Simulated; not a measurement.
An input:

```yaml
crystal:
  lattice:
    - [14.0, 0.0, 0.0]
    - [0.0, 14.4, 0.0]
    - [0.0, 0.0, 14.8]
  atoms:
    - { symbol: Ge, position: [0.5, 0.5, 0.5], spin: 2.0 }
  symmetry: { detect: false, time_reversal: true }
hamiltonian:
  xc: r2scan
  pseudopotentials:
    kind: paw
    paw:
      Ge: "pseudopotentials/Ge.paw"
basis:
  ecutwfc: 500
  fft_grid_basis: typed
kpoints:
  mp_grid: { grid: [1, 1, 1], shift: [0, 0, 0] }
magnetization:
  spin_polarized: true
scf:
  occupations: { method: fermi_dirac, width: 0.01 }
output:
  write_density: true
  write_potential: true
  elf: true
  volumetric_format: npy
```

and its output:

```
Engine: dft, aarch64-unknown-linux-gnu
Pseudopotentials: kind: paw
Pseudopotential: Ge, paw, valence charge 14, recommended cutoff 500 eV (meta_gga) 
Functional definition: r2SCAN
  parameter k0 = 0.174
  parameter k1 = 0.065
  parameter a1 = 4.9479
  exchange = r2scan_x(k0 = k0, k1 = k1, a1 = a1)
  correlation = r2scan_c
Crystal: 1 atoms, lattice volume = 2983.680 Å³
Basis set: ecut = 500 eV, 75747 PW (Γ), exchange–correlation on 432×432×432 points (64 copies of the dense FFT grid, shifted against one another)
Bands: 12, of which v1, the nominal top of the filled ones, is band 7 counted from 1 (6 counted from 0)
Symmetry: 1 space group operations
k-points: 1
Non-local potential: Ge, projectors of the file, l = 0: 2, l = 1: 2, l = 2: 3, l = 3: 1
PAW form: soft (Blöchl's): semilocal exchange-correlation on the pseudo side does not see the compensation charge
PAW frozen core: Ge, regenerated for the run's functional (the file was generated under x = pbe(κ = 0.804, μ = 0.2195149727645171), c = pbe(β = 0.06672455060314922))
PAW one-centre angular grid: Ge, 590 points (default); XC on 160 Gauss nodes
Initial density: superposition of atomic densities (neutral atoms: chi_scale 0, normalization atom)
Starting moments: Σ|m| = 2 μB on 1 of 1 site
Initial wavefunctions: pseudopotential atomic-orbital guess
Functional: x = r2scan, c = r2scan; τ floored in thin density (d = 2e-4 eV/Å³)
iter 1 solved again at ethr=5.67e-5 eV; its pass at ethr=3.10e-3 eV (dr2=7.94e-3 eV) is discarded
SCF iter   1: F=—  HF=-4297.562625 eV  |F-HF|=—  |Δ(HF+E_count)|=         —  Δρ=1.66e-2 (↑1.61e-2 ↓1.66e-2)  dr2=8.39e-3  dr2_τ=1.23e-3  dr2_m=7.29e0  M=2.000 μB ∫|m|=2.000 μB  β_m=0.30  ethr=5.67e-5  ⟨swp⟩=3.0  Hψ=183  notcnv=0
spin=Collinear: Resta preconditioning applied to the charge; magnetization (m = ρ↑ − ρ↓) channel mixes plain (no charge-response kernel on spin).
SCF iter   2: F=—  HF=-4298.156792 eV  |F-HF|=—  |Δ(HF+E_count)|=   5.94e-1  Δρ=1.17e-2 (↑1.15e-2 ↓1.17e-2)  dr2=2.28e-3  dr2_τ=2.65e-3  dr2_m=3.66e0  M=2.000 μB ∫|m|=2.000 μB  β_m=1.00  ethr=5.67e-5  ⟨swp⟩=6.0  Hψ=67  notcnv=0  κ⁻¹=1.0e0(r=1)
spin-set hold released at iteration 2 (site moments show no strong build): the magnetisation degrees of freedom join the quasi-Newton model from the next iteration; the mixer history was kept
SCF iter   3: F=—  HF=-4297.088762 eV  |F-HF|=—  |Δ(HF+E_count)|=    1.07e0  Δρ=3.63e-4 (↑3.63e-4 ↓3.29e-4)  dr2=5.96e-4  dr2_τ=3.09e-5  dr2_m=3.21e-3  M=2.000 μB ∫|m|=2.000 μB  β_m=1.20  ethr=1.63e-5  ⟨swp⟩=8.0  Hψ=108  notcnv=0  defer=3  κ⁻¹=1.2e-3(r=2)
SCF iter   4: F=—  HF=-4298.084750 eV  |F-HF|=—  |Δ(HF+E_count)|=   9.96e-1  Δρ=8.79e-4 (↑8.79e-4 ↓5.84e-5)  dr2=3.78e-2  dr2_τ=1.59e-5  dr2_m=5.08e-3  M=2.000 μB ∫|m|=2.000 μB  β_m=1.20  ethr=4.26e-6  ⟨swp⟩=6.0  Hψ=72  notcnv=0  defer=2  κ⁻¹=1.2e-3(r=3)
...
SCF iter  26: F=-4299.024311 eV  HF=-4299.019316 eV  |F-HF|=4.99e-3  |Δ(HF+E_count)|=   1.33e-3  Δρ=4.55e-4 (↑4.55e-4 ↓2.14e-4)  dr2=2.14e-2  dr2_τ=7.38e-6  dr2_m=4.22e-4  M=2.000 μB ∫|m|=2.013 μB  β_m=1.20  ethr=9.53e-8  ⟨swp⟩=4.5  Hψ=69  notcnv=0  defer=2  κ⁻¹=1.0e0(r=1)
SCF iter  27: F=-4299.022916 eV  HF=-4299.004656 eV  |F-HF|=1.83e-2  |Δ(HF+E_count)|=   1.47e-2  Δρ=5.29e-4 (↑5.29e-4 ↓2.42e-4)  dr2=2.62e-2  dr2_τ=1.69e-4  dr2_m=9.27e-4  M=2.000 μB ∫|m|=2.014 μB  β_m=1.20  ethr=9.53e-8  ⟨swp⟩=9.5  Hψ=101  notcnv=0  defer=2  κ⁻¹=4.1e-1(r=2)
SCF iter  28: F=-4299.023945 eV  HF=-4299.012153 eV  |F-HF|=1.18e-2  |Δ(HF+E_count)|=   7.50e-3  Δρ=5.87e-4 (↑5.87e-4 ↓3.17e-4)  dr2=3.47e-2  dr2_τ=8.34e-4  dr2_m=1.05e-3  M=2.000 μB ∫|m|=2.014 μB  β_m=1.20  ethr=9.53e-8  ⟨swp⟩=7.5  Hψ=114  notcnv=0  defer=2  κ⁻¹=1.4e-1(r=3)
SCF iter  29: F=-4299.009866 eV  HF=-4298.950181 eV  |F-HF|=5.97e-2  |Δ(HF+E_count)|=   6.20e-2  Δρ=9.79e-4 (↑9.79e-4 ↓4.31e-4)  dr2=5.04e-2  dr2_τ=1.03e-3  dr2_m=8.15e-3  M=2.000 μB ∫|m|=2.025 μB  β_m=1.20  ethr=9.53e-8  ⟨swp⟩=9.0  Hψ=134  notcnv=0  defer=3
Mixer restart at iter 29: flushing history
SCF iter  30: F=-4299.022004 eV  HF=-4299.011922 eV  |F-HF|=1.01e-2  |Δ(HF+E_count)|=   6.17e-2  Δρ=7.10e-4 (↑7.10e-4 ↓3.43e-4)  dr2=5.13e-2  dr2_τ=1.73e-5  dr2_m=9.80e-4  M=2.000 μB ∫|m|=2.012 μB  β_m=1.20  ethr=9.53e-8  ⟨swp⟩=10.0  Hψ=126  notcnv=0  defer=3  κ⁻¹=1.0e0(r=1)
SCF iter  31: F=-4299.021169 eV  HF=-4299.008522 eV  |F-HF|=1.26e-2  |Δ(HF+E_count)|=   3.40e-3  Δρ=7.86e-4 (↑7.86e-4 ↓3.56e-4)  dr2=6.14e-2  dr2_τ=2.14e-5  dr2_m=1.27e-3  M=2.000 μB ∫|m|=2.012 μB  β_m=1.20  ethr=9.53e-8  ⟨swp⟩=6.5  Hψ=89  notcnv=0  defer=2  κ⁻¹=1.0e0(r=1)
SCF iter  32: F=-4299.015634 eV  HF=-4298.948065 eV  |F-HF|=6.76e-2  |Δ(HF+E_count)|=   6.05e-2  Δρ=7.64e-4 (↑7.64e-4 ↓5.91e-4)  dr2=4.23e-2  dr2_τ=2.07e-3  dr2_m=7.05e-3  M=2.000 μB ∫|m|=2.016 μB  β_m=1.20  ethr=9.53e-8  ⟨swp⟩=9.5  Hψ=116  notcnv=0  defer=3
Mixer restart at iter 32: flushing history
SCF iter  33: F=-4299.021248 eV  HF=-4299.006642 eV  |F-HF|=1.46e-2  |Δ(HF+E_count)|=   5.86e-2  Δρ=6.55e-4 (↑6.55e-4 ↓3.30e-4)  dr2=4.61e-2  dr2_τ=2.19e-5  dr2_m=9.62e-4  M=2.000 μB ∫|m|=2.013 μB  ethr=9.53e-8  ⟨swp⟩=8.5  Hψ=119  notcnv=0  defer=3
Mixer restart at iter 33: flushing history
iter 34 has the input of iteration 25 again, and its energy change is against the last iteration that had it
SCF iter  34: F=-4299.024749 eV  HF=-4299.020643 eV  |F-HF|=4.11e-3  |Δ(HF+E_count)|=   7.26e-7  Δρ=4.38e-4 (↑4.38e-4 ↓2.10e-4)  dr2=2.01e-2  dr2_τ=7.22e-6  dr2_m=3.86e-4  M=2.000 μB ∫|m|=2.013 μB  ethr=9.53e-8  ⟨swp⟩=10.0  Hψ=314  notcnv=0
Mixer restart at iter 34: flushing history
iteration 34: the SCF's residuals had fallen too slowly under its mixing. It goes on by minimising its free energy, and can end on another state than longer mixing would; under `scf.algorithm: density_mixing` no SCF does so, but by `scf.convergence.dm_fallback`
SCF iter  35: F=—  HF=-4299.026585 eV  |F-HF|=—  |Δ(HF+E_count)|=   5.94e-3  Δρ=5.04e-5 (↑5.04e-5 ↓2.57e-5)  dr2=1.10e-4  dr2_τ=7.84e-7  dr2_m=1.19e-5  M=2.000 μB ∫|m|=2.012 μB  ethr=9.53e-8  ⟨swp⟩=11.5  Hψ=302  notcnv=0
SCF iter  36: F=—  HF=-4299.027062 eV  |F-HF|=—  |Δ(HF+E_count)|=   4.76e-4  Δρ=6.88e-6 (↑6.88e-6 ↓3.85e-6)  dr2=5.26e-6  dr2_τ=1.15e-8  dr2_m=1.66e-7  M=2.000 μB ∫|m|=2.012 μB  ethr=9.53e-8  ⟨swp⟩=10.0  Hψ=172  notcnv=0
SCF iter  37: F=—  HF=-4299.027063 eV  |F-HF|=—  |Δ(HF+E_count)|=   1.35e-6  Δρ=9.18e-7 (↑9.18e-7 ↓8.12e-7)  dr2=9.22e-8  dr2_τ=2.26e-10  dr2_m=7.62e-9  M=2.000 μB ∫|m|=2.012 μB  ethr=7.14e-10  ⟨swp⟩=6.0  Hψ=136  notcnv=0
SCF iter  38: F=—  HF=-4299.027064 eV  |F-HF|=—  |Δ(HF+E_count)|=   4.75e-7  Δρ=4.61e-7 (↑4.61e-7 ↓4.27e-7)  dr2=8.84e-9  dr2_τ=8.89e-11  dr2_m=1.95e-9  M=2.000 μB ∫|m|=2.012 μB  ethr=6.59e-10  ⟨swp⟩=4.5  Hψ=122  notcnv=0
SCF iter  39: F=—  HF=-4299.027064 eV  |F-HF|=—  |Δ(HF+E_count)|=   5.31e-7  Δρ=5.67e-7 (↑3.71e-7 ↓5.67e-7)  dr2=1.36e-8  dr2_τ=7.17e-11  dr2_m=2.10e-9  M=2.000 μB ∫|m|=2.012 μB  ethr=6.32e-11  ⟨swp⟩=4.5  Hψ=128  notcnv=0
SCF iter  40: F=—  HF=-4299.027068 eV  |F-HF|=—  |Δ(HF+E_count)|=   4.19e-6  Δρ=1.39e-6 (↑1.22e-6 ↓1.39e-6)  dr2=6.43e-8  dr2_τ=4.42e-10  dr2_m=1.42e-8  M=2.000 μB ∫|m|=2.012 μB  ethr=6.32e-11  ⟨swp⟩=7.0  Hψ=160  notcnv=0
```

The run was cut off at its time limit.

Timing: the run behind this was stopped at its time limit after 12 min of wall time on 4 threads of Arm Neoverse V2, with a peak memory of 5.6 GiB. Command: `dft run input.yaml --threads 4 --pin off --max-ram 10240MiB --backend cpu --events-out ev --progress --plain --runs-dir out`. The host was shared, so the time is rough. The program was a development build.
